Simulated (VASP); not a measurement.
Set up this calculation in VASP 6.6.1, as the native input.

```yaml
Task: single point
Functional: PBE
Potentials_or_basis: VASP PAW PBE potentials, release 64 (P, Ga_d, As)
Cutoff: 520 eV
k_mesh: 6 × 6 × 6
Occupations: fermi-dirac, width 0.02 eV
Spin: no spin polarisation
Dipole_correction: no
Further_INCAR_settings: ALGO = Normal; EDIFF = 1e-06; NBANDS = 26
```

The structure of Ga2AsP lies in POSCAR:

```
Ga2AsP
1.0
    3.8747168778      0.0000000000      0.0000000000
    0.0000000000      3.8747168778      0.0000000000
    0.0000000000      0.0000000000      5.5531814462
P Ga As
1 2 1
Direct
    0.0000000000      0.0000000000      0.0000000000
    0.0000000000      0.5000000000      0.7586261720
    0.5000000000      0.0000000000      0.2413738280
    0.5000000000      0.5000000000      0.5000000000
```

The cell was built by a generator and needn't be a form met in nature.

The cell isn't the ideal one: biaxial_xy strain -1.4%.

The input as run:

INCAR

```
PREC = Accurate ; ENCUT = 520
EDIFF = 1E-6 ; ISMEAR = -1
SIGMA = 0.02 ; LREAL = False
LASPH = True ; NELM = 100
ALGO = Normal ; ISIF = 2
LWAVE = False ; LCHARG = False
GGA = PE ; NBANDS = 26
```

KPOINTS

```
regular mesh
0
Gamma
  6 6 6
```

Potentials or basis: VASP PAW PBE potentials, release 64 (P, Ga_d, As).

Launch:

```console
$ cat potpaw_PBE.64/P/POTCAR potpaw_PBE.64/Ga_d/POTCAR potpaw_PBE.64/As/POTCAR > POTCAR
$ mpirun -np 1 vasp_std > vasp.out
```

It gave:

```
Pressure               : 5.2 GPa
Largest force          : 0.077 eV/Å
Band gap on the k mesh : 1.16 eV, indirect (least direct gap 1.26 eV)
```

Wall time 40 s on 1 thread of Intel(R) Xeon(R) 6975P-C (Granite Rapids) (shared host), peak memory 0.23 GiB.
